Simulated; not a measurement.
Computed with an electronic-structure code, DFT PBE, scalar-relativistic, plane waves, PAW. Cutoff 420 eV, Γ-centred meshes of about 0.25 Å⁻¹ or finer for metals and 0.3 Å⁻¹ for insulators (2π included), Gaussian smearing. No spin polarisation.

All energies are static (0 K, no zero-point motion).

Two forms of Sc2BSb3 were relaxed alike.

1.

```cif
data_structure
_symmetry_space_group_name_H-M 'R3m:H'
_symmetry_Int_Tables_number 160
_cell_length_a 3.8859
_cell_length_b 3.8859
_cell_length_c 32.0399
_cell_angle_alpha 90.000
_cell_angle_beta 90.000
_cell_angle_gamma 120.000
_cell_volume 418.99
loop_
_atom_site_label
_atom_site_type_symbol
_atom_site_symmetry_multiplicity
_atom_site_Wyckoff_symbol
_atom_site_fract_x
_atom_site_fract_y
_atom_site_fract_z
_atom_site_occupancy
Sc1 Sc 3 a 0.66667 0.33333 0.00276 1
Sc2 Sc 3 a 0.33333 0.66667 0.11376 1
B1 B 3 a 0.00000 0.00000 0.20811 1
Sb1 Sb 3 a 0.00000 0.00000 0.05938 1
Sb2 Sb 3 a 0.00000 0.00000 0.27825 1
Sb3 Sb 3 a 0.66667 0.33333 0.18273 1
```

2.

```cif
data_structure
_symmetry_space_group_name_H-M 'P-4m2'
_symmetry_Int_Tables_number 115
_cell_length_a 3.7162
_cell_length_b 3.7162
_cell_length_c 9.0312
_cell_angle_alpha 90.000
_cell_angle_beta 90.000
_cell_angle_gamma 90.000
_cell_volume 124.72
loop_
_atom_site_label
_atom_site_type_symbol
_atom_site_symmetry_multiplicity
_atom_site_Wyckoff_symbol
_atom_site_fract_x
_atom_site_fract_y
_atom_site_fract_z
_atom_site_occupancy
Sc1 Sc 2 g 0.00000 0.50000 0.75644 1
B1 B 1 a 0.00000 0.00000 0.00000 1
Sb1 Sb 1 b 0.50000 0.50000 0.00000 1
Sb2 Sb 2 g 0.00000 0.50000 0.39877 1
```

Question: Which form is favoured at zero pressure, and by what margin per atom?

Answer: Cell 1 is lower, by 36 meV/atom. Cell 1 has space group R3m (No. 160), 23.3 Å³/atom and no gap on its mesh; cell 2 has space group P-4m2 (No. 115), 20.8 Å³/atom and no gap. The shortest distance is 2.25 Å (B–Sb) in cell 1 and 2.63 Å (B–Sb) in cell 2. The lower one is the more open, so pressure narrows the difference. In cell 1, around Sc on its first site lie 6 Sb at 2.89–2.91 Å; around B lie 1 Sb at 2.25 Å and 3 Sb at 2.39 Å; Sb on its first site has 6 Sc at 2.84–2.89 Å; 3 more sites not described. In cell 2, Sc has 2 B at 2.88 Å, 6 Sb at 2.88–2.98 Å, 1 Sb at 3.23 Å and 4 Sc at 3.72 Å; around B lie 4 Sb at 2.63 Å and 4 Sc at 2.88 Å; around Sb on a site of symmetry -4m2 lie 4 B at 2.63 Å and 4 Sc at 2.88 Å; 1 more site not described. Both come from trial cells of a structure search, whose lowest cell (P3m1, 23.0 Å³/atom) lies 80 meV/atom below the lower of the two.

These runs have no spin–orbit coupling, which can matter for Sb. Trial moments fell under 0.15 μB along the way in R3m and P-4m2; another start might hold them. Cells relaxed within their symmetry can be saddle points. Some candidate types were left out of the draw beforehand, so a known form may be missing.

Wall time of the runs with 6 atoms in the input, where recorded: PBE single point (2 runs), 9 to 29 s each; PBE cell relaxation (3 runs), 45 s to 3.7 min each. They ran on one thread of AMD EPYC 9R45 (Zen 5). Launch command: `dft run input.yaml --threads 1 --pin off --max-ram 2560MiB --backend cpu --events-out ev --progress --plain --runs-dir out`. This isn't a like-for-like benchmark. The hosts were shared, and the program was a development build.
